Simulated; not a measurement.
These are results of DFT PBE, scalar-relativistic, plane waves, PAW, not measurements. All cells share a 420 eV cutoff and Γ-centred k meshes spaced at most about 0.3 Å⁻¹ (about 0.25 or finer for metals, 2π included). Collinear spin in cells that started with moments and kept them past the coarse steps, no spin elsewhere.

All energies are static (0 K, no zero-point motion).

Two relaxed structures of Sr3NbO2:

A. (site moments Nb 2.4 μB)

```yaml
crystal:
  lattice:
    - [6.93392, 0.00000, 0.00000]
    - [-3.46696, 6.00495, 0.00000]
    - [0.00000, 0.00000, 3.26082]
  atoms:
    - { symbol: Sr, position: [0.50000, 0.00000, 0.00000] }
    - { symbol: Sr, position: [0.00000, 0.50000, 0.00000] }
    - { symbol: Sr, position: [0.50000, 0.50000, 0.00000] }
    - { symbol: Nb, position: [0.00000, 0.00000, 0.50000] }
    - { symbol: O, position: [0.33333, 0.66667, 0.50000] }
    - { symbol: O, position: [0.66667, 0.33333, 0.50000] }
```

B. (site moments Nb 2.7 μB)

```yaml
crystal:
  lattice:
    - [3.28415, -7.94229, 0.00000]
    - [3.28415, 7.94229, 0.00000]
    - [0.00000, 0.00000, 3.45772]
  atoms:
    - { symbol: Sr, position: [0.28212, 0.71788, 0.00000] }
    - { symbol: Sr, position: [0.71788, 0.28212, 0.00000] }
    - { symbol: Sr, position: [0.00000, 0.00000, 0.50000] }
    - { symbol: Nb, position: [0.50000, 0.50000, 0.00000] }
    - { symbol: O, position: [0.00000, 0.50000, 0.50000] }
    - { symbol: O, position: [0.50000, 0.00000, 0.50000] }
```

Problem. Which would you expect to be lower, and how large is the difference?

Solution. A is lower, by 0.35 eV/atom. A has space group P6/mmm (No. 191), 22.6 Å³/atom and no gap on its mesh; B has space group Cmmm (No. 65), 30.1 Å³/atom and no gap. Counting O atoms around Nb and Sr (those within 1.25 times the shortest such distance or 1.15 times the sum of covalent radii, 1.27 where that leaves under three; the shortest distance is added where it exceeds 1.18 times the sum of covalent radii; a slash parts the counts of unlike sites), A has Sr 4, Nb 6 from 4.0 Å and B has Sr 4/4 from 4.3 Å, Nb 8 from 4.6 Å. The denser one is the lower, and pressure would at first widen the difference. Both come from invented guesses.

Another magnetic order may lie lower. Cells relaxed within their symmetry can be saddle points.

Time and hardware: of two of the runs behind this (PBE cell relaxation; inputs of 6 atoms), the shorter took 6 min of wall time and the longer 14 min, on one thread of Intel Xeon at 2.5 GHz (Skylake/Cascade Lake). Launch command: `dft run input.yaml --threads 1 --pin off --max-ram 2560MiB --backend cpu --events-out ev --progress --plain --runs-dir out`. The hosts were shared, and the program was a development build.
